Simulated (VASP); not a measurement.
Runs of VASP 6.6.1 on AlP. All rows change the cell; the cell of one of them follows. The structure is cubic, space group Pm-3m (No. 221). Conventional cell: a = 3.119 Å, b = 3.119 Å, c = 3.119 Å, α = 90.00°, β = 90.00°, γ = 90.00°. Al (site symmetry m-3m) has 8 P at 2.70 Å as nearest neighbours. P (site symmetry m-3m) has 8 Al at 2.70 Å as nearest neighbours. The cell was built by a generator and needn't be a form met in nature.

| task | cell | k mesh | cutoff (eV) | gap on the mesh (eV) | pressure (GPa) | relaxed volume (Å³/atom) |
| --- | --- | --- | --- | --- | --- | --- |
| single point | random cell by space group and Wyckoff sites (Pm-3m, No. 221) | 18 × 18 × 18 | 520 | none | -0.1 | - |
| relaxation of cell and atoms | relaxed from: random cell by space group and Wyckoff sites (Pm-3m, No. 221) | 18 × 18 × 18 | 600 | none | 0.0 | 15.16 |
| single point | random cell by space group and Wyckoff sites (Pm-3m, No. 221) | 6 × 6 × 6 | 520 | none | 0.1 | - |
| relaxation of cell and atoms | relaxed from: random cell by space group and Wyckoff sites (Pm-3m, No. 221) | 6 × 6 × 6 | 600 | none | 0.1 | (a) |

Alike in all rows: level PBE; potentials or basis VASP PAW PBE potentials, release 64 (Al, P); no spin polarisation; smearing gaussian 0.1 eV.

Question: Estimate the missing entries.

Answer: (a) 15.03.

Caveats: the volume moved by over 15 % at a fixed basis, so the end points are rough (some runs).

A gap of «none» marks a metal or a gap under the smearing width.

Wall-clock times with 2 atoms in the input: PBE single point (2 runs), 4.7 to 31 s each; PBE cell relaxation (2 runs), 12 to 75 s each. They ran on one MPI rank of AMD EPYC 7R13 (Zen 3). Launch command: `mpirun -np 1 vasp_std > vasp.out`. Each time covers all that its run computed. The hosts were shared with other jobs, which can slow a run.
